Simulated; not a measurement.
**Is this Ti₃W₂C₅ stable against decomposition?**

The calculation used DFT PBE, scalar-relativistic, plane waves, PAW. Settings: cutoff 420 eV, Γ-centred meshes spaced at most about 0.3 Å⁻¹, and about 0.25 Å⁻¹ or finer for metals (2π included), Gaussian smearing. No spin polarisation.

Formation energies are uncorrected and refer to the elements' standard structures at the same level.

These are static total energies at zero pressure. These runs have no spin–orbit coupling, which can matter for W. The reference form of C is held partly by dispersion forces, which this level lacks.

The competitors are the elements and 8 reference phases of this chemical system (from databases or known types: Ti2C, Ti3C2, Ti8C5, TiC, TiW, TiWC2, W2C, WC), relaxed at the same level; other known phases may be missing.

The candidate was reached from: Ti and W ordered on rock salt sites.

```yaml
crystal:
  lattice:
    - [-1.53761, 1.53761, 10.81107]
    - [1.53761, -1.53761, 10.81107]
    - [1.53761, 1.53761, -10.81107]
  atoms:
    - { symbol: Ti, position: [0.79871, 0.79871, 0.00000] }
    - { symbol: Ti, position: [0.00000, 0.00000, 0.00000] }
    - { symbol: Ti, position: [0.20129, 0.20129, 0.00000] }
    - { symbol: W, position: [0.40023, 0.40023, 0.00000] }
    - { symbol: W, position: [0.59977, 0.59977, 0.00000] }
    - { symbol: C, position: [0.89976, 0.89976, 0.00000] }
    - { symbol: C, position: [0.50000, 0.50000, 0.00000] }
    - { symbol: C, position: [0.10024, 0.10024, 0.00000] }
    - { symbol: C, position: [0.69969, 0.69969, 0.00000] }
    - { symbol: C, position: [0.30031, 0.30031, 0.00000] }
```

Question: Into what would it decompose?

Answer: Its formation energy is -0.504 eV/atom. The lowest competing mixture at this composition is this:

| phase | space group | source | share of atoms | ΔE_f (eV/atom) |
| --- | --- | --- | --- | --- |
| TiC | Fm-3m (No. 225) | textbook type | 0.6000 | -0.831 |
| WC | P-6m2 (No. 187) | Materials Project | 0.4000 | -0.145 |

The mixture lies at -0.557 eV/atom, and the candidate lies 53 meV/atom above it (52 meV/atom from unrounded values). The candidate matches no cell in the subsets of the Crystallography Open Database and the Materials Project at hand. It is metastable at best. Whether it is a true minimum wasn't tested by phonons.
